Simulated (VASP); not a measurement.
Here is a VASP 6.6.1 calculation.

File INCAR:

```
PREC = Accurate
ENCUT = 520
EDIFF = 1E-7
ISMEAR = 0
SIGMA = 0.05
LREAL = False
LASPH = True
NELM = 150
ALGO = Fast
ISIF = 2
LWAVE = False
LCHARG = False
ISPIN = 2
MAGMOM = -0.06 0 0
LORBIT = 11
LMAXMIX = 4
LDAU = True
LDAUTYPE = 2
LDAUL = 2 -1
LDAUU = 4 0
LDAUJ = 0 0
LDAUPRINT = 1
GGA = PE
```

Contents of KPOINTS:

```
Automatic mesh
0
Gamma
  6 6 6
```

POSCAR

```
NiCl2
1.0
    0.0000000000      2.9959514200      2.9959514200
    2.9959514200      0.0000000000      2.9959514200
    2.9959514200      2.9959514200      0.0000000000
Ni Cl
1 2
Direct
    0.0000000000      0.0000000000      0.0000000000
    0.2500000000      0.2500000000      0.2500000000
    0.7500000000      0.7500000000      0.7500000000
```

Potentials or basis: VASP PAW PBE potentials, release 64 (Ni, Cl).

Run with:

```bash
$ cat potpaw_PBE.64/Ni/POTCAR potpaw_PBE.64/Cl/POTCAR > POTCAR
$ mpirun -np 1 vasp_std > vasp.out
```

**Question.** What does it give for the net moment?

**Answer.** -2.00 μB per cell.

**Question.** What does it give for the pressure?

**Answer.** 4.0 GPa.

**Question.** What does it give for the band gap on the k mesh?

**Answer.** None (metal or under the smearing width).

**Question.** Estimate the site moments.

**Answer.** Ni -1.45; Cl -0.25 μB.

Eigenvalues of the final occupation matrices:
```csv
site,spin,trace,eigenvalues
site 1 d,1,3.43,0.51 0.51 0.51 0.95 0.95
site 1 d,2,4.88,0.96 0.96 0.98 0.98 0.98
```

Caveat: a cell with one magnetic atom can't hold antiferromagnetic order, which such compounds often take. The state reached can hang on the start; a lower one may exist.

The PBE+U single point behind this (3 atoms in its input) took 22 s of wall time on one MPI rank of Intel Xeon 6975P-C (Granite Rapids). The host was shared with other jobs.
